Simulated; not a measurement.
**TaTi: rattling a relaxed structure**

The cell was found from a proposed guess, not taken from experiment.

These are results of DFT PBE, scalar-relativistic, plane waves, PAW, not measurements. Settings: cutoff 420 eV, Γ-centred mesh 14×14×4 on the computed 4-atom cell, Gaussian smearing of 0.10 eV; no spin polarisation.

The cell below (4 atoms, space group Cmme (No. 67)) is relaxed within its symmetry.

```
CELL_PARAMETERS angstrom
1.65228 -2.31412 0.00000
1.65228 2.31412 0.00000
0.00000 0.00000 9.31742
ATOMIC_POSITIONS crystal
Ti 0.25000 0.75000 0.62712
Ti 0.75000 0.25000 0.37288
Ta 0.75000 0.25000 0.87241
Ta 0.25000 0.75000 0.12759
```

For the test a repeat of it with 8 atoms (edges 2.84, 2.84, 18.63 Å) was strained at random (σ = 1.5 % a component), the atoms were moved at random (σ = 0.15 Å), and all was relaxed again on a coarse 8×8×2 mesh (in the run’s order of axes) with 0.20 eV smearing, with no symmetry imposed.

Spin–orbit coupling, which can matter for Ta, is left out.

Question: What happens?

Answer: It doesn't return. The energy falls by 17 meV/atom on that mesh, the volume changes by -0.2 %, and the end has space group C2/m (No. 12) at a loose tolerance. Relaxed again on a 14×14×4 mesh with 0.10 eV smearing, the new structure lies 17 meV/atom below the first (mesh in the axes of the run's cell; the cell below is made exact in the group named). Space group C2/m (No. 12), monoclinic, a = 4.698 Å, b = 3.307 Å, c = 9.163 Å, β = 90.8°. Ti has 2 Ta at 2.83 Å, 7 Ti at 2.84–2.94 Å, 1 Ta at 3.07 Å, 2 Ti at 3.31 Å, 1 Ta at 3.48 Å and 1 Ti at 3.61 Å; Ta has 2 Ti at 2.83 Å, 6 Ta at 2.87 Å, 1 Ti at 3.07 Å, 4 Ta at 3.31–3.33 Å and 1 Ti at 3.48 Å.

```cif
data_structure
_symmetry_space_group_name_H-M 'P 1'
_symmetry_Int_Tables_number 1
_cell_length_a 2.8727
_cell_length_b 2.8727
_cell_length_c 9.1632
_cell_angle_alpha 90.639
_cell_angle_beta 90.639
_cell_angle_gamma 70.283
_cell_volume 71.18
loop_
_atom_site_label
_atom_site_type_symbol
_atom_site_fract_x
_atom_site_fract_y
_atom_site_fract_z
_atom_site_occupancy
Ti1 Ti 0.30232 0.30232 0.62324 1
Ti2 Ti 0.69768 0.69768 0.37676 1
Ta1 Ta 0.74762 0.74762 0.87179 1
Ta2 Ta 0.25238 0.25238 0.12821 1
```

Wall time of the runs, where recorded: PBE single point (8 atoms), 10 s; PBE cell relaxation (3 runs, 4 to 8 atoms), 70 s to 4.3 min each. They ran on one thread of Intel Xeon 6975P-C (Granite Rapids). Launch command: `dft run input.yaml --threads 1 --pin off --max-ram 2560MiB --backend cpu --events-out ev --progress --plain --runs-dir out`. Each time covers all that its run computed. The hosts were shared with other jobs. The program was a development build.
